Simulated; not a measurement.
Exact exchange in Gd$_{2}$TeO$_{2}$: computed gaps, pressures and moments at one geometry

```cif
data_structure
_symmetry_space_group_name_H-M 'I4/mmm'
_symmetry_Int_Tables_number 139
_cell_length_a 3.9579
_cell_length_b 3.9579
_cell_length_c 12.5583
_cell_angle_alpha 90.000
_cell_angle_beta 90.000
_cell_angle_gamma 90.000
_cell_volume 196.72
loop_
_atom_site_label
_atom_site_type_symbol
_atom_site_symmetry_multiplicity
_atom_site_Wyckoff_symbol
_atom_site_fract_x
_atom_site_fract_y
_atom_site_fract_z
_atom_site_occupancy
Gd1 Gd 4 e 0.00000 0.00000 0.34003 1
O1 O 4 d 0.00000 0.50000 0.25000 1
Te1 Te 2 a 0.00000 0.00000 0.00000 1
```

All runs: unnamed code, plane waves and PAW, scalar-relativistic (no spin–orbit coupling), 4×4×4 k-mesh, Gaussian smearing of 0.05 eV. Semilocal reference PBE +U (Gd: 6.0 eV), ferromagnetic start: gap 1.14 eV, pressure 2.3 GPa, largest spin moment 6.85 μB. The hybrids carry no U and start from the reference's converged state.

(1) Order these functionals by the gap that they give, smallest first.
A. HSE06-type hybrid with an exact-exchange fraction of 0.3, ferromagnetic start
B. HSE06-type hybrid with an exact-exchange fraction of 0.15 and a screening parameter of 0.5 Å⁻¹, ferromagnetic start
C. LC-wPBE, ferromagnetic start

(2) What are the full results?

Results:

(1) B (1.33 eV), A (1.93 eV), C (6.07 eV).

(2) 
```json
{"functional": "HSE06-type hybrid with an exact-exchange fraction of 0.15 and a screening parameter of 0.5 Å⁻¹, ferromagnetic start", "gap": "1.33 eV", "pressure (GPa)": "0.8", "largest spin moment in an atom's sphere (μB)": "6.84", "cutoff (eV)": "420", "core-seconds": "210"}
{"functional": "HSE06-type hybrid with an exact-exchange fraction of 0.3, ferromagnetic start", "gap": "1.93 eV", "pressure (GPa)": "-0.3", "largest spin moment in an atom's sphere (μB)": "6.88", "cutoff (eV)": "420", "core-seconds": "240"}
{"functional": "LC-wPBE, ferromagnetic start", "gap": "6.07 eV", "pressure (GPa)": "-0.9", "largest spin moment in an atom's sphere (μB)": "6.84", "cutoff (eV)": "420", "core-seconds": "310"}
```

On shared hosts the hybrid runs at the reference's cutoff took roughly 18 to 27 times the core time of the semilocal one on the same mesh from its converged state, with some more bands.

Caveats: core times come from shared hosts and scatter; functionals with much or all of the long-range exchange (Hartree–Fock, LC-wPBE, CAM-B3LYP) overshoot the gaps of most solids, bar the widest; gaps are read on a coarse mesh; not tested for a lower state; only parallel moments were run, and the real order may differ; state of the open shells carried from another run; stress loosely converged; the cell was built on a prototype listed for this compound, which may not be its ambient form.

Hardware used for the timed runs behind this: 8 threads of Arm Neoverse V2. The machines were shared with other jobs. The program was a development build.
